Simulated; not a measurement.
Input

```yaml
crystal:
  lattice:
    - [0.0, 2.3390385121, 2.3390385121]
    - [2.3390385121, 0.0, 2.3390385121]
    - [2.3390385121, 2.3390385121, 0.0]
  atoms:
    - { symbol: Ce, position: [0.0, 0.0, 0.0] }
hamiltonian:
  xc: r2scan
  pseudopotentials:
    kind: paw
    paw:
      Ce: "pseudopotentials/Ce.paw"
basis:
  ecutwfc: 500
  fft_grid_basis: typed
kpoints:
  mp_grid: { grid: [15, 15, 15], shift: [0, 0, 0] }
magnetization:
  spin_polarized: false
scf:
  occupations: { method: fermi_dirac, width: 0.1 }
```

and its output:

```
band count auto-derived: 16 (N_el = 12.0; filled up to band 6; 10 by the electrons, moments and atoms)
Engine: dft, x86_64-unknown-linux-gnu
Pseudopotentials: kind: paw
Pseudopotential: Ce, paw, valence charge 12, recommended cutoff 500 eV (meta_gga) 
Functional definition: r2SCAN
  parameter k0 = 0.174
  parameter k1 = 0.065
  parameter a1 = 4.9479
  exchange = r2scan_x(k0 = k0, k1 = k1, a1 = a1)
  correlation = r2scan_c
Crystal: 1 atoms, lattice volume = 25.594 Å³
Basis set: ecut = 500 eV, 645 PW (Γ), exchange–correlation on 100×100×100 points (64 copies of the dense FFT grid, shifted against one another)
Bands: 16, of which v1, the nominal top of the filled ones, is band 6 counted from 1 (5 counted from 0)
Symmetry: 48 space group operations
Space group: Fm-3m (ITA 225), of the structure as read, at distance tolerance 2.9e-5 Å
k-points: 120 of 3375
Non-local potential: Ce, projectors of the file, l = 0: 3, l = 1: 2, l = 2: 2, l = 3: 3
PAW form: soft (Blöchl's): semilocal exchange-correlation on the pseudo side does not see the compensation charge
PAW frozen core: Ce, regenerated for the run's functional (the file was generated under x = pbe(κ = 0.804, μ = 0.2195149727645171), c = pbe(β = 0.06672455060314922))
PAW one-centre angular grid: Ce, 2702 points (default); XC on 160 Gauss nodes
Initial density: superposition of atomic densities (chi_scale 0.1, normalization cell)
Initial wavefunctions: pseudopotential atomic-orbital guess
Functional: x = r2scan, c = r2scan; τ floored in thin density (d = 2e-4 eV/Å³)
SCF iter   1: F=—  HF=-6593.617634 eV  |F-HF|=—  |Δ(HF+E_count)|=         —  Δρ=2.05e-1  dr2=6.37e0  dr2_τ=1.22e-1  ethr=3.10e-3  ⟨swp⟩=5.2  Hψ=9626  notcnv=0  defer=1
SCF iter   2: F=—  HF=-6590.293367 eV  |F-HF|=—  |Δ(HF+E_count)|=    3.32e0  Δρ=1.04e-1  dr2=1.38e0  dr2_τ=2.05e-1  ethr=3.10e-3  ⟨swp⟩=3.9  Hψ=5894  notcnv=0  defer=169
SCF iter   3: F=—  HF=-6589.879772 eV  |F-HF|=—  |Δ(HF+E_count)|=   4.14e-1  Δρ=1.30e-2  dr2=1.24e-2  dr2_τ=6.64e-3  ethr=3.10e-3  ⟨swp⟩=4.2  Hψ=5434  notcnv=0  defer=169
SCF iter   4: F=—  HF=-6589.893334 eV  |F-HF|=—  |Δ(HF+E_count)|=   1.36e-2  Δρ=9.34e-3  dr2=2.23e-2  dr2_τ=5.97e-4  ethr=1.03e-4  ⟨swp⟩=2.7  Hψ=4365  notcnv=0  defer=96
SCF iter   5: F=—  HF=-6589.770839 eV  |F-HF|=—  |Δ(HF+E_count)|=   1.22e-1  Δρ=3.54e-3  dr2=3.21e-3  dr2_τ=2.83e-5  ethr=1.03e-4  ⟨swp⟩=2.0  Hψ=3726  notcnv=0  defer=96
SCF iter   6: F=—  HF=-6589.731432 eV  |F-HF|=—  |Δ(HF+E_count)|=         —  Δρ=4.89e-3  dr2=1.94e-3  dr2_τ=2.54e-4  ethr=2.68e-5  ⟨swp⟩=2.1  Hψ=3824  notcnv=0  defer=88
Mixer restart at iter 6: flushing history
iteration 6: the lowest order of the open f orbitals that was found in this iteration's bands is taken; no other order was found there
SCF iter   7: F=—  HF=-6589.737519 eV  |F-HF|=—  |Δ(HF+E_count)|=   6.09e-3  Δρ=1.52e-3  dr2=2.25e-4  dr2_τ=1.15e-4  ethr=1.61e-5  ⟨swp⟩=2.0  Hψ=3767  notcnv=0  defer=84
SCF iter   8: F=—  HF=-6589.734076 eV  |F-HF|=—  |Δ(HF+E_count)|=         —  Δρ=1.09e-3  dr2=1.98e-4  dr2_τ=2.48e-5  ethr=1.88e-6  ⟨swp⟩=2.0  Hψ=3538  notcnv=0  defer=84
Mixer restart at iter 8: flushing history
SCF iter   9: F=—  HF=-6589.731098 eV  |F-HF|=—  |Δ(HF+E_count)|=   2.98e-3  Δρ=5.32e-4  dr2=1.71e-5  dr2_τ=3.67e-5  ethr=1.65e-6  ⟨swp⟩=2.0  Hψ=3533  notcnv=0  defer=83
SCF iter  10: F=—  HF=-6589.730866 eV  |F-HF|=—  |Δ(HF+E_count)|=   2.32e-4  Δρ=7.16e-4  dr2=1.23e-4  dr2_τ=2.56e-7  ethr=1.42e-7  ⟨swp⟩=2.0  Hψ=3222  notcnv=0  defer=83
SCF iter  11: F=—  HF=-6589.729835 eV  |F-HF|=—  |Δ(HF+E_count)|=   1.03e-3  Δρ=1.22e-4  dr2=8.48e-7  dr2_τ=3.40e-7  ethr=1.42e-7  ⟨swp⟩=3.2  Hψ=4035  notcnv=0  defer=83
SCF iter  12: F=—  HF=-6589.729766 eV  |F-HF|=—  |Δ(HF+E_count)|=   6.88e-5  Δρ=2.71e-6  dr2=4.84e-10  dr2_τ=1.37e-10  ethr=8.33e-10  ⟨swp⟩=5.0  Hψ=11111  notcnv=0
SCF iter  13: F=-6589.729766 eV  HF=-6589.729766 eV  |F-HF|=3.79e-9  |Δ(HF+E_count)|=   8.91e-9  Δρ=4.56e-6  dr2=4.38e-9  dr2_τ=2.00e-11  ethr=4.03e-12  ⟨swp⟩=1.3  Hψ=6635  notcnv=0
SCF 1 converged in 13 iterations: F = -6589.729766 eV  dr2 = 4.38e-9
SCF converged after 13 iterations
Free energy (F): -6589.729766 eV
Harris-Foulkes:  -6589.729766 eV  (|F-HF|=3.79e-9)
Internal energy: -6589.665079 eV  (E = F + TS)
E sigma→0 (E₀):  -6589.697423 eV
Entropy (-TS):   -0.064687 eV (-64.687 meV/atom)
Fermi energy:    17.163052 eV
--- Per-component energies (eV) ---
  E_band       = 21.583025
  E_kinetic    = 376.803625
  E_local      = -285.586827  (includes V_loc(G=0)·N_el)
  E_nonlocal   = -46.306272
  E_hartree    = 97.963877
  E_xc         = -221.109986
  E_vxc        = -281.051902  (∫ρ·V_xc dr)
  E_paw        = -5495.396076  (= ΣΔE_a)
  E_vpaw       = 46.586949  (= ΣTr[D̂ρ^β])
  E_aug_tail   = 0.000000  (compensation charges beyond the density's cutoff)
  E_vtau       = 15.208659  (kinetic-family band-sum trace: ∫τ·v_τ [+ j·A + Jᵃ·Aᵃ] dr)
  E_ewald      = -1016.115798
  E_core_change = 0.082377  (= ΣΔE_core)
  E_smearing   = -0.064687  (= −TS)
  E_closure    = 0.000000  (closes the sum)
  Σ components = -6589.729766   (vs F -6589.729766, Δ=0.00e0)
--- Band table (eV; the first three rows and the last of 120) ---
  k-point 0: bands = ["-19.0068", "0.4364", "0.4364", "0.4364", "14.3420", "16.8284", "17.6087", "17.6087", "17.6087", "18.5772", "18.5772", "18.5772", "18.9204", "18.9204", "18.9204", "22.5635"]
  k-point 1: bands = ["-18.9812", "0.2674", "0.4183", "0.4183", "14.5610", "16.7619", "17.5873", "17.6162", "17.6162", "18.4077", "18.4077", "18.5783", "18.9283", "19.1699", "19.1699", "22.4724"]
  k-point 2: bands = ["-18.9079", "-0.1889", "0.3674", "0.3674", "15.0945", "16.6507", "17.5252", "17.6392", "17.6392", "18.2128", "18.2128", "18.5814", "18.9795", "19.5382", "19.5382", "22.3164"]
  k-point 119: bands = ["-18.1515", "-1.7926", "-1.6552", "-0.7842", "15.6745", "17.0738", "17.3661", "17.5756", "18.0004", "18.0382", "18.1127", "18.3274", "18.8023", "19.3342", "21.8323", "26.2258"]
```

The f occupation was not exhaustively searched.

The run behind this needed 3.7 s (wall time) on 4 threads (processor not recorded). The program was a development build.
